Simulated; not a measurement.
Level of theory: DFT PBE, scalar-relativistic, plane waves, PAW. Settings: cutoff 420 eV, Γ-centred meshes spaced at most about 0.3 Å⁻¹, and about 0.25 Å⁻¹ or finer for metals (2π included), Gaussian smearing. No spin polarisation.

Each guess is relaxed in cell and atoms at zero pressure, on a coarse mesh first where it starts far from rest and then on a converged one. The steps can't lower the symmetry of the start, but it can rise. Energies are static (0 K, no zero-point motion).

Two unrelaxed guesses for BeZn2TeS2:

A.

```
CELL_PARAMETERS angstrom
4.46466 0.00000 0.00000
0.00000 4.46466 0.00000
0.00000 0.00000 6.30163
ATOMIC_POSITIONS crystal
Be 0.00000 0.00000 0.00000
Zn 0.50000 0.50000 0.00000
Zn 0.00000 0.00000 0.50000
Te 0.50000 0.50000 0.50000
S 0.50000 0.00000 0.75815
S 0.00000 0.50000 0.24185
```

B.

```
CELL_PARAMETERS angstrom
4.20506 0.00000 0.00000
0.00000 4.20506 0.00000
0.00000 0.00000 7.12244
ATOMIC_POSITIONS crystal
Be 0.50000 0.50000 0.00000
Zn 0.50000 0.00000 0.31831
Zn 0.00000 0.50000 0.68169
Te 0.00000 0.00000 0.00000
S 0.50000 0.00000 0.83276
S 0.00000 0.50000 0.16724
```

Question: Do they relax into the same structure? If not, which is lower?

Answer: No. A ends lower, by 0.92 eV/atom. A: P-4m2 at 20.9 Å³/atom → P-4m2 at 28.4 Å³/atom; B: P-4m2 at 21.0 Å³/atom → P-4m2 at 27.3 Å³/atom. Counting S or Te atoms around Be and Zn (for each partner element, those within 1.25 times its shortest distance or 1.15 times the sum of covalent radii, where it is the nearest in units of that sum or under 1.3; the shortest distance is added where it is long for a bond), the end of A has Be 4, Zn 4 and the end of B has Be 4 from 2.5 Å, Zn 1 from 3.0 Å. End of A. Conventional cell: a = 3.817 Å, c = 11.697 Å. Be is surrounded by 4 S at 2.30 Å and 4 Zn at 2.70 Å; around Zn on its first site lie 4 S at 2.30 Å and 4 Be at 2.70 Å; around Te lie 4 Zn at 2.70 Å; around S lie 2 Be at 2.30 Å and 2 Zn at 2.30 Å; 1 more site not described. End of B. Conventional cell: a = 4.887 Å, c = 6.850 Å. Be has 4 S at 2.52 Å; Zn is surrounded by 1 S at 3.03 Å; Te has 4 S at 2.52 Å; S has 2 Be at 2.52 Å, 2 Te at 2.52 Å and 1 Zn at 3.03 Å.

Ends held by symmetry can be saddle points. Weakly bound directions are ill-defined at this level, which has no dispersion term (P-4m2 at 28.4 Å³/atom, P-4m2 at 27.3 Å³/atom), and this can change margins and order among such cells. These runs have no spin–orbit coupling, which can matter for Te.
